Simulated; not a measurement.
**Zr3Sn, settings compared**

The command:

```bash
dft run input.yaml --threads 1 --pin off --max-ram 2560MiB --backend cpu --events-out ev --progress --plain --runs-dir out
```

The input file (plane waves):

```yaml
crystal:
  lattice:
    - [5.54424042, 0.00144874, 0.00271689]
    - [0.00144874, 5.54078337, -0.00059706]
    - [0.00271689, -0.00059706, 5.54666618]
  atoms:
    - { symbol: Sn, position: [0.976629, 0.963722, 0.026305] }
    - { symbol: Sn, position: [0.51043, 0.477342, 0.529286] }
    - { symbol: Zr, position: [0.269315, 0.022774, 0.503394] }
    - { symbol: Zr, position: [0.48801, 0.765273, 0.004613] }
    - { symbol: Zr, position: [0.74396, 0.02107, 0.433295] }
    - { symbol: Zr, position: [0.51211, 0.261801, 0.992744] }
    - { symbol: Zr, position: [0.008491, 0.487431, 0.739324] }
    - { symbol: Zr, position: [0.983326, 0.529375, 0.236925] }
kpoints:
  mp_grid: { grid: [3, 3, 3], shift: [0.0, 0.0, 0.0] }
magnetization:
  spin_polarized: false
scf:
  occupations: { method: gaussian, width: 0.0225 }
hamiltonian:
  pseudopotentials: { kind: paw }
  xc: r2scan
basis:
  ecutwfc: 500
output:
  forces: true
  stress: true
  eigenvalues: true
```

Origin of the cell: a known structure type with other elements, at an estimated volume, so it need not be a known compound.

Output of this run (shortened):

```
SCF iter   1: F=—  HF=-37248.311475 eV  Δρ=7.39e-3  dr2=9.80e-2  dr2_τ=7.22e-2  defer=1
SCF iter   2: F=—  HF=-37248.564775 eV  Δρ=4.76e-3  dr2=3.65e-2  dr2_τ=1.57e-3  defer=47
SCF iter   3: F=—  HF=-37248.570517 eV  Δρ=1.43e-3  dr2=6.61e-3  dr2_τ=9.03e-4  defer=47
SCF iter   4: F=—  HF=-37248.571075 eV  Δρ=4.71e-4  dr2=4.88e-4  dr2_τ=4.32e-5  defer=47
SCF iter   5: F=—  HF=-37248.571171 eV  Δρ=1.85e-4  dr2=1.16e-4  dr2_τ=9.64e-6  defer=47
SCF iter   6: F=—  HF=-37248.571196 eV  Δρ=7.03e-5  dr2=2.11e-5  dr2_τ=1.71e-6  defer=47
SCF iter   7: F=—  HF=-37248.571094 eV  Δρ=2.88e-5  dr2=2.89e-6  dr2_τ=2.06e-7  defer=47
SCF iter   8: F=—  HF=-37248.571095 eV  Δρ=1.07e-5  dr2=3.99e-7  dr2_τ=2.60e-8  defer=47
SCF iter   9: F=-37248.571095 eV  HF=-37248.571095 eV  Δρ=4.23e-6  dr2=7.46e-8  dr2_τ=6.78e-9
SCF 1 converged in 9 iterations: F = -37248.571095 eV  dr2 = 7.46e-8
SCF converged after 9 iterations
Free energy (F): -37248.571095 eV
Harris-Foulkes:  -37248.571095 eV  (|F-HF|=3.67e-8)
Internal energy: -37248.567379 eV  (E = F + TS)
E sigma→0 (E₀):  -37248.569237 eV
Entropy (-TS):   -0.003716 eV (-0.464 meV/atom)
Fermi energy:    15.089116 eV
--- Per-component energies (eV) ---
  E_band       = -605.970772
  E_kinetic    = 2392.661901
  E_local      = -5049.581400  (includes V_loc(G=0)·N_el)
  E_nonlocal   = 419.053548
  E_hartree    = 2127.507350
  E_xc         = -1689.408675
  E_vxc        = -1485.692900  (∫ρ·V_xc dr)
  E_paw        = -26152.917608  (= ΣΔE_a)
  E_vpaw       = -1226.371018  (= ΣTr[D̂ρ^β])
  E_aug_tail   = 0.000062  (compensation charges beyond the density's cutoff)
  E_vtau       = 88.947005  (kinetic-family band-sum trace: ∫τ·v_τ [+ j·A + Jᵃ·Aᵃ] dr)
  E_ewald      = -9296.364747
  E_core_change = 0.482190  (= ΣΔE_core)
  E_smearing   = -0.003716  (= −TS)
  Σ components = -37248.571095   (vs F -37248.571095, Δ=0.00e0)
--- Forces (eV/Å), atoms counted from 1 ---
  atom   1  Sn     2.056413     2.512537    -3.774300
[… 2 lines left out …]
  atom   4  Zr    -0.294413    -0.488491    -0.227680
  atom   5  Zr     0.289040    -0.819781     3.392348
  atom   6  Zr    -0.500838     0.115348     0.709612
  atom   7  Zr     0.132458    -0.234873     0.156441
  atom   8  Zr     0.519056    -2.121854     0.786723
  max |Σ_I F_I| component: 2.71e-5 eV/Å
--- Stress (GPa, compression-positive) ---
        8.474366      -0.568261      -3.608548
       -0.568261      11.705576      -1.169886
       -3.608548      -1.169886      12.346591
  P = ⅓ Tr σ = 10.8422 GPa (108.422 kbar)
```

The same input was run again with these changes:

1. `scf.lower_state_search` default → light
2. `scf.occupations.width` 0.0225 → default; `scf.occupations.method` gaussian → tetrahedron; `hamiltonian.hubbard` default → { sites: [{ species: Zr, l: d, u_eff: 2.0 }], double_counting: amf }
3. `basis.ecutwfc` 500 → "40.4 Ry"; `scf.lower_state_search` default → light
4. `kpoints.mp_grid.grid` [3, 3, 3] → [0, 3, 3]; `scf.max_iter` default → 80

```json
{"run": "base", "end": "converged", "SCF iterations": "9", "P (GPa)": "10.84", "max force component (eV/Å)": "3.774", "gap on mesh (eV)": "none", "moment (μB)": "–", "ΔE(σ→0) (meV/atom)": "0"}
{"run": "1", "end": "converged", "SCF iterations": "9", "P (GPa)": "10.84", "max force component (eV/Å)": "3.774", "gap on mesh (eV)": "none", "moment (μB)": "–", "ΔE(σ→0) (meV/atom)": "0.00"}
{"run": "2", "end": "converged", "SCF iterations": "11", "P (GPa)": "11.02", "max force component (eV/Å)": "3.745", "gap on mesh (eV)": "none", "moment (μB)": "–", "ΔE(σ→0) (meV/atom)": "–"}
{"run": "3", "end": "converged", "SCF iterations": "9", "P (GPa)": "10.84", "max force component (eV/Å)": "3.775", "gap on mesh (eV)": "none", "moment (μB)": "–", "ΔE(σ→0) (meV/atom)": "-1.04"}
{"run": "4", "end": "input refused", "SCF iterations": "0", "P (GPa)": "–", "max force component (eV/Å)": "–", "gap on mesh (eV)": "–", "moment (μB)": "–", "ΔE(σ→0) (meV/atom)": "–"}
```

Energies are compared only where functional, datasets, charge and starting cell are the same.

Caveats of the base run: no moments, though an odd count or open d shells may carry them; the k mesh is coarse if the cell is a metal.

Run 2: forces and stress under tetrahedra may miss the slope of the energy.

The base run took 20 s on 1 thread of Intel(R) Xeon(R) 6975P-C (Granite Rapids) (shared host), peak memory 0.84 GiB, from the program's own first density.
